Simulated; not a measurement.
## Kick test of a cell of TiMo

It was reached by relaxing an invented guess, and it needn't be the stable form of this composition.

All numbers below come from DFT PBE, scalar-relativistic, plane waves, PAW. Settings: cutoff 420 eV, Γ-centred mesh 18×18×18 on the computed 2-atom cell, Gaussian smearing of 0.10 eV; no spin polarisation.

The cell below (2 atoms, space group Pm-3m (No. 221)) is relaxed within its symmetry.

```yaml
crystal:
  lattice:
    - [3.16491, 0.00000, 0.00000]
    - [0.00000, 3.16491, 0.00000]
    - [0.00000, 0.00000, 3.16491]
  atoms:
    - { symbol: Ti, position: [0.00000, 0.00000, 0.00000] }
    - { symbol: Mo, position: [0.50000, 0.50000, 0.50000] }
```

For the test a repeat of it with 8 atoms (edges 3.16, 6.33, 6.33 Å) was strained at random (σ = 1.5 % a component), the atoms were moved at random (σ = 0.15 Å), and all was relaxed again on a coarse 8×4×4 mesh (in the run’s order of axes) with 0.20 eV smearing, with no symmetry imposed.

**Question.** What happens?

**Answer.** It returns, within 1 meV/atom of the unmoved cell on that mesh and with the same symmetry when read at 0.1 Å (Cmmm at 0.01 Å, so small strains and shifts remain). No instability shows in this cell; modes of other wave vectors, which need another repeat, aren't tested.

Wall-clock times, where recorded: PBE single point (8 atoms), 11 s; PBE cell relaxation (2 runs, 2 to 8 atoms), 26 s to 4.7 min each. They ran on one thread of Intel Xeon at 2.7 GHz. Each time covers all that its run computed. The hosts were shared, so the times are rough. The program was a development build.
